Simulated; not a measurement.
Theory: DFT PBE, scalar-relativistic, plane waves, PAW. Several structures of Hf₂SeS₃ were relaxed, and the powder pattern of one of them was computed from 10° to 70° in 2θ (λ = 1.5406 Å; lines under 1 % are left out).

Cu Kα1 powder pattern (kinematic, no thermal factors).
```
2θ (°)  relative intensity
 19.29                   1
 23.33                 100
 26.20                  12
 27.40                   8
 30.45                   7
 32.74                  19
 38.27                  33
 39.14                  31
 39.75                   3
 44.54                  14
 46.07                  35
 47.71                  10
 48.95                   4
 51.92                  10
 53.91                   4
 56.56                  11
 57.01                   4
 57.79                   5
 60.77                  11
 62.01                   7
 63.36                   4
 63.97                   2
 65.59                   2
 66.90                   2
 68.61                   7
```

Question: Which structure gives it?
A.

```cif
data_structure
_symmetry_space_group_name_H-M 'P-4m2'
_symmetry_Int_Tables_number 115
_cell_length_a 4.5989
_cell_length_b 4.5989
_cell_length_c 6.7978
_cell_angle_alpha 90.000
_cell_angle_beta 90.000
_cell_angle_gamma 90.000
_cell_volume 143.77
loop_
_atom_site_label
_atom_site_type_symbol
_atom_site_symmetry_multiplicity
_atom_site_Wyckoff_symbol
_atom_site_fract_x
_atom_site_fract_y
_atom_site_fract_z
_atom_site_occupancy
Hf1 Hf 2 g 0.50000 0.00000 0.21680 1
Se1 Se 1 c 0.50000 0.50000 0.50000 1
S1 S 2 e 0.00000 0.00000 0.26773 1
S2 S 1 b 0.50000 0.50000 0.00000 1
```

B.

```cif
data_structure
_symmetry_space_group_name_H-M 'P-3m1'
_symmetry_Int_Tables_number 164
_cell_length_a 4.4768
_cell_length_b 4.4768
_cell_length_c 6.7801
_cell_angle_alpha 90.000
_cell_angle_beta 90.000
_cell_angle_gamma 120.000
_cell_volume 117.68
loop_
_atom_site_label
_atom_site_type_symbol
_atom_site_symmetry_multiplicity
_atom_site_Wyckoff_symbol
_atom_site_fract_x
_atom_site_fract_y
_atom_site_fract_z
_atom_site_occupancy
Hf1 Hf 2 d 0.66667 0.33333 0.69019 1
Se1 Se 1 a 0.00000 0.00000 0.00000 1
S1 S 1 b 0.00000 0.00000 0.50000 1
S2 S 2 d 0.66667 0.33333 0.30972 1
```

C.

```cif
data_structure
_symmetry_space_group_name_H-M 'P6/mmm'
_symmetry_Int_Tables_number 191
_cell_length_a 6.9511
_cell_length_b 6.9511
_cell_length_c 3.1894
_cell_angle_alpha 90.000
_cell_angle_beta 90.000
_cell_angle_gamma 120.000
_cell_volume 133.46
loop_
_atom_site_label
_atom_site_type_symbol
_atom_site_symmetry_multiplicity
_atom_site_Wyckoff_symbol
_atom_site_fract_x
_atom_site_fract_y
_atom_site_fract_z
_atom_site_occupancy
Hf1 Hf 2 d 0.33333 0.66667 0.50000 1
Se1 Se 1 a 0.00000 0.00000 0.00000 1
S1 S 3 f 0.50000 0.00000 0.00000 1
```

Answer: A. Its strongest line, at 2θ = 23.33°, has d = λ/(2 sin θ) = 3.809 Å and is the (1 0 1) reflection of the conventional P-4m2 cell with a = 4.599 Å, c = 6.798 Å. The others have their strongest lines at 26.5° (B); 25.6° (C).

The cells needn't be stable.
